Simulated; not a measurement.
# Ta₂Ge₅Mo (Fmmm) at 2 levels of theory

One geometry, relaxed with PBE; plane waves with PAW potentials, scalar-relativistic. Collinear spin, ending at 1.3 μB a primitive cell. Gaps are the least over mesh and band path; pressure is positive in compression.

```cif
data_structure
_symmetry_space_group_name_H-M 'P 1'
_symmetry_Int_Tables_number 1
_cell_length_a 8.2587
_cell_length_b 7.4564
_cell_length_c 4.9555
_cell_angle_alpha 80.695
_cell_angle_beta 62.996
_cell_angle_gamma 36.309
_cell_volume 148.44
loop_
_atom_site_label
_atom_site_type_symbol
_atom_site_fract_x
_atom_site_fract_y
_atom_site_fract_z
_atom_site_occupancy
Ta1 Ta 0.81970 0.81970 0.18030 1
Ta2 Ta 0.18030 0.18030 0.81970 1
Ge1 Ge 0.17181 0.51457 0.48543 1
Ge2 Ge 0.48543 0.82819 0.17181 1
Ge3 Ge 0.82819 0.48543 0.51457 1
Ge4 Ge 0.51457 0.17181 0.82819 1
Ge5 Ge 0.00000 0.00000 0.00000 1
Mo1 Mo 0.50000 0.50000 0.50000 1
```

```json
{"level": "PBE", "cutoff (eV)": "420", "k mesh": "8×8×8", "gap (eV)": "0", "pressure (GPa)": "0.0", "largest moment (μB)": "0.85"}
```

Problem. What comes out on the same cell with PBEsol?

Solution.
```
 level  cutoff (eV)  k mesh  gap (eV)  pressure (GPa)  largest moment (μB)
PBEsol          420   8×8×8         0            -4.9                 0.79
```

Spin-orbit coupling matters for the bands of heavy elements and is left out.

It was reached by relaxing an invented guess, and it needn't be the stable form of this composition.

Cost: 4 of the runs behind this (inputs of 8 atoms) took 85 s to 11 min of wall time each, on one thread of Intel Xeon 6975P-C (Granite Rapids). Of these: PBE cell relaxation (2 runs), 85 s to 11 min each; PBEsol single point, 7.8 min. This isn't a like-for-like benchmark. The hosts were shared, so the times are rough. The program was a development build.
